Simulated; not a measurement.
Structure: ZrTiO4 on the sites of the anatase structure (relaxed group I-4m2), at its r2SCAN minimum. It is tetragonal, I-4m2 (No. 119); conventional cell a = 3.895 Å, c = 10.171 Å, 12.86 Å³ an atom. Zr is surrounded by 6 O at 2.03–2.18 Å; Ti is surrounded by 6 O at 1.97–1.98 Å; O is surrounded by 1 Ti at 1.97 Å and 2 Zr at 2.03 Å; O is surrounded by 2 Ti at 1.98 Å and 1 Zr at 2.18 Å.

```xyz
6
Lattice="-1.9477 1.9477 5.0857 1.9477 -1.9477 5.0857 1.9477 1.9477 -5.0857" Properties=species:S:1:pos:R:3 pbc="T T T"
Zr    0.0000    0.0000    0.0000
Ti    0.0000    1.9477    2.5429
O     0.0000    1.9477    4.5107
O     0.0000    0.0000    2.1771
O     0.0000    1.9477    0.5750
O     0.0000    0.0000    7.9943
```

The questions ask for values computed with an electronic-structure code on this geometry. These are computed values for a non-magnetic cell that may be hypothetical; none is a measurement.

(1) Is there a gap with PBE, and of what kind?

(2) How does the gap change from PBE to PBE+SOC (10×10×10)?

(3) What does r2SCAN give for the gap (10×10×10 mesh)?

(4) What does HSE06 give for the gap (6×6×6 mesh)?

(5) How does the gap change from PBE to PBE0 (6×6×6)?

Results:

(1) PBE gives an indirect gap of 2.26 eV, from X to Γ; the least direct gap is 2.55 eV at M.

(2) With PBE+SOC the valence top lies at X and the conduction bottom at Γ, 2.26 eV higher; the smallest vertical gap, at M, is 2.55 eV. The gap differs by 0.00 eV from PBE's.

(3) The r2SCAN gap is indirect, 2.62 eV (X to Γ), below the direct gap of 2.93 eV at M. The gap differs by +0.36 eV from PBE's.

(4) The HSE06 gap is indirect, 3.73 eV (X to Γ), below the direct gap of 4.06 eV at M. The gap differs by +1.47 eV from PBE's.

(5) PBE0 gives an indirect gap of 4.48 eV, from X to Γ; the least direct gap is 4.81 eV at M. The gap differs by +2.22 eV from PBE's.

Only the levels marked +SOC include spin-orbit coupling.

Cost: 7 timed runs behind this (inputs of 6 atoms) took 16 s to 1.7 min of wall time each (median 35 s), on 2 threads of AMD EPYC 7R13 (Zen 3), plus one NVIDIA H100 GPU for 3 of the runs. For example: PBE band structure, 16 s on 2 threads; PBE relaxation, 35 s on 2 threads; r2SCAN relaxation, 45 s on 2 threads; PBE0 single point, 1.7 min on one NVIDIA H100 GPU, with 2 threads. The times give a sense of scale, and aren't a controlled comparison. The hosts were shared, so the times are rough. The program was a development build.
